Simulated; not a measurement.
Calculated with an electronic-structure code: EuO, relaxation

Input:

```yaml
crystal:
  lattice:
    - [5.16802288, 2.58401144, 2.58401144]
    - [2.58401144, 5.16802288, 2.58401144]
    - [2.58401144, 2.58401144, 5.16802288]
  atoms:
    - { symbol: Eu, position: [0.0, 0.0, 0.0], spin: 6.8 }
    - { symbol: Eu, position: [0.5, 0.5, 0.5], spin: 6.8 }
    - { symbol: O, position: [0.25, 0.25, 0.25] }
    - { symbol: O, position: [0.75, 0.75, 0.75] }
kpoints:
  mp_grid: { grid: [8, 8, 8], shift: [0, 0, 0] }
magnetization:
  spin_polarized: true
scf:
  occupations: { method: fermi_dirac }
hamiltonian:
  pseudopotentials: { kind: paw }
  xc: pbesol
  hubbard:
    projectors: all-electron-ortho-atomic
    sites: [{ species: Eu, l: f, u_eff: 6.8 }]
basis:
  ecutwfc: 500
output:
  forces: true
  stress: true
  eigenvalues: true
  write_density: true
  write_potential: true
  elf: true
  volumetric_format: npy
relax:
  max_steps: 40
  cell: {}
```

Launch command:

```bash
dft run input.yaml --threads 1 --pin off --max-ram 2560MiB --backend cpu --events-out ev --progress --plain --runs-dir out
```

Origin of the cell: a known structure type with other elements, at an estimated volume, so it need not be a known compound.

The smearing width isn't typed, so it takes its default of 0.1 eV.

Output (shortened):

```
SCF iter   1: F=—  HF=-18453.769621 eV  Δρ=3.52e-1  dr2=1.27e1  dr2_m=6.05e1  M=14.000 μB ∫|m|=14.421 μB
SCF iter   2: F=—  HF=-18438.460491 eV  Δρ=6.10e-2  dr2=2.42e0  dr2_m=9.88e-1  M=14.000 μB ∫|m|=14.389 μB  defer=251
SCF iter   3: F=—  HF=-18443.841101 eV  Δρ=1.94e-2  dr2=4.80e-1  dr2_m=2.33e-2  M=14.000 μB ∫|m|=14.394 μB  defer=249
SCF iter   4: F=—  HF=-18449.271709 eV  Δρ=9.94e-3  dr2=3.47e-2  dr2_m=2.76e-2  M=14.000 μB ∫|m|=14.404 μB  defer=274
SCF iter   5: F=—  HF=-18453.033515 eV  Δρ=7.23e-3  dr2=1.04e-2  dr2_m=2.33e-2  M=14.000 μB ∫|m|=14.401 μB  defer=260
SCF iter   6: F=—  HF=-18454.526535 eV  Δρ=6.63e-3  dr2=4.20e-3  dr2_m=2.26e-2  M=14.000 μB ∫|m|=14.400 μB  defer=260
SCF iter   7: F=—  HF=-18455.257686 eV  Δρ=5.99e-3  dr2=2.77e-3  dr2_m=1.76e-2  M=14.000 μB ∫|m|=14.399 μB  defer=264
SCF iter   8: F=—  HF=-18455.917670 eV  Δρ=3.40e-3  dr2=2.30e-3  dr2_m=3.33e-3  M=14.000 μB ∫|m|=14.401 μB  defer=273
SCF iter   9: F=—  HF=-18455.918085 eV  Δρ=6.75e-4  dr2=4.38e-4  dr2_m=6.85e-5  M=14.000 μB ∫|m|=14.405 μB  defer=293
SCF iter  10: F=—  HF=-18455.917958 eV  Δρ=3.69e-4  dr2=7.07e-5  dr2_m=3.09e-5  M=14.000 μB ∫|m|=14.406 μB  defer=299
SCF iter  11: F=—  HF=-18455.918022 eV  Δρ=2.52e-4  dr2=1.09e-4  dr2_m=3.85e-6  M=14.000 μB ∫|m|=14.408 μB  defer=307
SCF iter  12: F=—  HF=-18455.918005 eV  Δρ=4.87e-5  dr2=1.86e-6  dr2_m=7.07e-7  M=14.000 μB ∫|m|=14.408 μB  defer=307
SCF iter  13: F=-18455.918006 eV  HF=-18455.918006 eV  Δρ=8.58e-6  dr2=1.89e-8  dr2_m=2.82e-8  M=14.000 μB ∫|m|=14.409 μB
SCF iter  14: F=-18455.918006 eV  HF=-18455.918006 eV  Δρ=2.13e-6  dr2=1.24e-9  dr2_m=2.40e-9  M=14.000 μB ∫|m|=14.409 μB
SCF iter  15: F=-18455.918006 eV  HF=-18455.918006 eV  Δρ=4.26e-7  dr2=1.04e-10  dr2_m=3.51e-11  M=14.000 μB ∫|m|=14.409 μB
relax step   1: F+E_penalty+E_count = -18455.918006 eV  Δ(F+E_penalty+E_count) = +0.000e0 eV  max|allowed force component| = 0.0 eV/Å  Δτ_max = 0.0000 Å  P = -3.851 GPa  Ω = 69.015 Å³  (15 SC […]
relax step   2: F+E_penalty+E_count = -18455.904366 eV  Δ(F+E_penalty+E_count) = +1.364e-2 eV  max|allowed force component| = 0.0 eV/Å  Δτ_max = 0.0000 Å  P = +5.412 GPa  Ω = 62.854 Å³  energ […]
relax step   3: F+E_penalty+E_count = -18455.955169 eV  Δ(F+E_penalty+E_count) = -3.716e-2 eV  max|allowed force component| = 0.0 eV/Å  Δτ_max = 0.0000 Å  P = -0.347 GPa  Ω = 66.313 Å³  energ […]
relax step   4: F+E_penalty+E_count = -18455.955495 eV  Δ(F+E_penalty+E_count) = -3.255e-4 eV  max|allowed force component| = 0.0 eV/Å  Δτ_max = 0.0000 Å  P = +0.026 GPa  Ω = 66.057 Å³  energ […]
relax step   5: F+E_penalty+E_count = -18455.954904 eV  Δ(F+E_penalty+E_count) = +5.908e-4 eV  max|allowed force component| = 0.0 eV/Å  Δτ_max = 0.0000 Å  P = +0.008 GPa  Ω = 66.057 Å³  stress off target by 8.70e-3 GPa […]
WARN: a single-point calculation of the run's input, under the relaxation's own `scf.mixing.negative_modes` where the relaxation goes by `scf.lower_state_search: light` itself or types `scf.m […]
SCF 1 converged in 16 iterations: F = -18455.954904 eV  dr2 = 9.69e-10
SCF converged after 7 iterations
Magnetization: 14.0000 μB (30.0000 up, 16.0000 down)
Absolute magnetization: 14.4179 μB (∫|ρ↑−ρ↓|, with the PAW one-centre terms)
Spin contamination: 0.0291 ħ² per cell (⟨S²⟩ above its minimum at these occupations)
Per-site moments (μB) at R_I (Å): [(6.739878, 1.050452), (6.739878, 1.050452), (-0.090034, 1.050452), (-0.090034, 1.050452)]
Free energy (F): -18455.954904 eV
Harris-Foulkes:  -18455.954904 eV  (|F-HF|=1.46e-11)
Internal energy: -18455.951499 eV  (E = F + TS)
E sigma→0 (E₀):  -18455.953201 eV
Entropy (-TS):   -0.003405 eV (-0.851 meV/atom)
Fermi energy:    13.076295 eV
--- Per-component energies (eV) ---
  E_band       = 117.209923
  E_kinetic    = 1055.798828
  E_local      = -3864.083086  (includes V_loc(G=0)·N_el)
  E_nonlocal   = 1059.720354
  E_hartree    = 1517.544350
  E_xc         = -500.031756
  E_vxc        = -595.086590  (∫ρ·V_xc dr)
  E_hubbard    = 0.514256  (on-site DFT+U / exact-exchange correction)
  E_vhub       = -46.330920  (the Hubbard potential's part of the band-sum identity)
  E_paw        = -12885.258861  (= ΣΔE_a)
  E_vpaw       = -527.899376  (= ΣTr[D̂ρ^β])
  E_aug_tail   = 0.001951  (compensation charges beyond the density's cutoff)
  E_ewald      = -4841.401773
  E_core_change = 1.244238  (= ΣΔE_core)
  E_smearing   = -0.003405  (= −TS)
  Σ components = -18455.954904   (vs F -18455.954904, Δ=0.00e0)
--- Forces (eV/Å), atoms counted from 1 ---
  atom   1  Eu     0.000000     0.000000     0.000000
  atom   2  Eu    -0.000000    -0.000000     0.000000
  atom   3  O     -0.000000     0.000000    -0.000000
  atom   4  O      0.000000    -0.000000    -0.000000
  max |Σ_I F_I| component: 0.0 eV/Å
--- Stress (GPa, compression-positive) ---
        0.008493      -0.000209      -0.000209
       -0.000209       0.008493      -0.000209
       -0.000209      -0.000209       0.008493
  P = ⅓ Tr σ = 0.0085 GPa (0.085 kbar)
--- Relaxed structure (4 steps of the walk, 3 accepted, 1 SCFs on fresh bases) ---
  F+E_penalty+E_count = -18455.954904 eV   max|allowed force component| = 0.0 eV/Å   (the final SCF, on the basis selected at the relaxed cell)
  cell:  # Å, volume = 66.0567 Å³
    - [5.093064, 2.546496, 2.546496]
    - [2.546496, 5.093064, 2.546496]
    - [2.546496, 2.546496, 5.093064]
  atoms:
    - { symbol: Eu, position: [0.0, 0.0, 0.0] }
    - { symbol: Eu, position: [0.500000, 0.500000, 0.500000] }
    - { symbol: O, position: [0.250000, 0.250000, 0.250000] }
    - { symbol: O, position: [0.750000, 0.750000, 0.750000] }
```

Caveats: no spin-orbit coupling, though heavy elements are present; one start, so the magnetic state may not be the lowest; the end state was compared with a single point and may differ; the relaxation held the start's symmetry, so the end may be a saddle point.

Time: 120 s of wall time on 1 CPU thread(s) of a shared host, from the program's own first density.
